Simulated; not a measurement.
input.yaml

```yaml
crystal:
  lattice:
    - [2.1706020527, 1.2531976795, 3.8710910875]
    - [-2.1706020527, 1.2531976795, 3.8710910875]
    - [0.0, -2.5063953589, 3.8710910875]
  atoms:
    - { symbol: Sb, position: [0.2313018333, 0.2313018333, 0.2313018333] }
    - { symbol: Sb, position: [0.7686981667, 0.7686981667, 0.7686981667] }
hamiltonian:
  xc: r2scan
  pseudopotentials:
    kind: paw
    paw:
      Sb: "pseudopotentials/Sb.paw"
basis:
  ecutwfc: 200
  fft_grid_basis: typed
kpoints:
  mp_grid: { grid: [9, 9, 9], shift: [0, 0, 0] }
magnetization:
  spin_polarized: false
scf:
  occupations: { method: fermi_dirac, width: 0.1 }
  lower_state_search: "off"
output:
  stress: true
```

Output

```
Warning: basis.ecutwfc = 200 eV is below the records' recommended 500 eV, and the density's cutoff is lower with it unless basis.ecutrho_ratio is high enough to keep the records' density cutoff: compare with a run at a higher cutoff
Engine: dft, aarch64-unknown-linux-gnu
Pseudopotentials: kind: paw
Pseudopotential: Sb, paw, valence charge 15, recommended cutoff 500 eV (meta_gga) 
Functional definition: r2SCAN
  parameter k0 = 0.174
  parameter k1 = 0.065
  parameter a1 = 4.9479
  exchange = r2scan_x(k0 = k0, k1 = k1, a1 = a1)
  correlation = r2scan_c
Crystal: 2 atoms, lattice volume = 63.181 Å³
Basis set: ecut = 200 eV, 405 PW (Γ), exchange–correlation on 96×96×96 points (64 copies of the dense FFT grid, shifted against one another)
Bands: 19, of which v1, the nominal top of the filled ones, is band 15 counted from 1 (14 counted from 0)
Symmetry: 12 space group operations
Space group: R-3m (ITA 166), of the structure as read, at distance tolerance 4.0e-5 Å
k-points: 85 of 729
Non-local potential: Sb, projectors of the file, l = 0: 2, l = 1: 2, l = 2: 2, l = 3: 2
PAW form: soft (Blöchl's): semilocal exchange-correlation on the pseudo side does not see the compensation charge
PAW frozen core: Sb, regenerated for the run's functional (the file was generated under x = pbe(κ = 0.804, μ = 0.2195149727645171), c = pbe(β = 0.06672455060314922))
PAW one-centre angular grid: Sb, 590 points (default); XC on 160 Gauss nodes
Initial density: superposition of atomic densities (neutral atoms: chi_scale 0, normalization atom), corrected by the library's trained network
Initial wavefunctions: pseudopotential atomic-orbital guess
Functional: x = r2scan, c = r2scan; τ floored in thin density (d = 2e-4 eV/Å³)
SCF iter   1: F=-12975.825787 eV  HF=-12977.543559 eV  |F-HF|=1.72e0  |Δ(HF+E_count)|=         —  Δρ=7.56e-2  dr2=1.65e0  dr2_τ=2.76e-1  ethr=1.77e-3  ⟨swp⟩=5.9  Hψ=7861  notcnv=0
SCF iter   2: F=-12976.523386 eV  HF=-12976.748868 eV  |F-HF|=2.25e-1  |Δ(HF+E_count)|=   7.95e-1  Δρ=3.28e-2  dr2=2.91e-1  dr2_τ=3.49e-3  ethr=1.77e-3  ⟨swp⟩=2.0  Hψ=4250  notcnv=0
SCF iter   3: F=-12976.628787 eV  HF=-12976.629191 eV  |F-HF|=4.04e-4  |Δ(HF+E_count)|=   1.20e-1  Δρ=5.33e-3  dr2=6.18e-3  dr2_τ=2.38e-4  ethr=9.71e-4  ⟨swp⟩=2.0  Hψ=3571  notcnv=0
SCF iter   4: F=-12976.629519 eV  HF=-12976.629516 eV  |F-HF|=2.02e-6  |Δ(HF+E_count)|=   3.26e-4  Δρ=1.10e-3  dr2=2.71e-4  dr2_τ=9.98e-6  ethr=2.06e-5  ⟨swp⟩=2.2  Hψ=3097  notcnv=0
SCF iter   5: F=-12976.629537 eV  HF=-12976.629529 eV  |F-HF|=7.76e-6  |Δ(HF+E_count)|=   1.23e-5  Δρ=2.80e-4  dr2=2.31e-5  dr2_τ=3.67e-7  ethr=9.02e-7  ⟨swp⟩=2.2  Hψ=2324  notcnv=0
SCF iter   6: F=-12976.629541 eV  HF=-12976.629541 eV  |F-HF|=3.60e-7  |Δ(HF+E_count)|=   1.21e-5  Δρ=3.52e-5  dr2=8.54e-7  dr2_τ=7.89e-9  ethr=7.71e-8  ⟨swp⟩=2.0  Hψ=2041  notcnv=0
SCF iter   7: F=-12976.629541 eV  HF=-12976.629541 eV  |F-HF|=9.88e-9  |Δ(HF+E_count)|=   5.00e-7  Δρ=6.97e-6  dr2=5.62e-8  dr2_τ=3.11e-10  ethr=3.33e-10  ⟨swp⟩=4.6  Hψ=5014  notcnv=0
SCF 1 converged in 7 iterations: F = -12976.629541 eV  dr2 = 5.62e-8
SCF converged after 7 iterations
Free energy (F): -12976.629541 eV
Harris-Foulkes:  -12976.629541 eV  (|F-HF|=9.88e-9)
Internal energy: -12976.622996 eV  (E = F + TS)
E sigma→0 (E₀):  -12976.626269 eV
Entropy (-TS):   -0.006545 eV (-3.273 meV/atom)
Fermi energy:    9.490873 eV
--- Per-component energies (eV) ---
  E_band       = -406.450501
  E_kinetic    = 476.135158
  E_local      = -3230.363594  (includes V_loc(G=0)·N_el)
  E_nonlocal   = 666.558012
  E_hartree    = 1436.803325
  E_xc         = -263.657328
  E_vxc        = -217.498631  (∫ρ·V_xc dr)
  E_paw        = -9177.701990  (= ΣΔE_a)
  E_vpaw       = -989.664267  (= ΣTr[D̂ρ^β])
  E_aug_tail   = -0.000065  (compensation charges beyond the density's cutoff)
  E_vtau       = 14.783281  (kinetic-family band-sum trace: ∫τ·v_τ [+ j·A + Jᵃ·Aᵃ] dr)
  E_ewald      = -2885.408587
  E_core_change = 1.012074  (= ΣΔE_core)
  E_smearing   = -0.006545  (= −TS)
  E_closure    = 0.000000  (closes the sum)
  Σ components = -12976.629541   (vs F -12976.629541, Δ=0.00e0)
--- Stress (GPa, compression-positive) ---
       -3.629248       0.000000       0.000000
        0.000000      -3.629248      -0.000000
       -0.000000      -0.000000      -5.704824
  P = ⅓ Tr σ = -4.3211 GPa (-43.211 kbar)
```

Launched by

```sh
dft run input.yaml --threads 2 --pin off --max-ram 5120MiB --backend cpu --events-out ev --progress --plain --runs-dir out
```

On 2 threads of Arm Neoverse N1 (shared host) this took about 3.8 s of wall time and 7.3 s of CPU time, with 0.36 GiB at the peak.
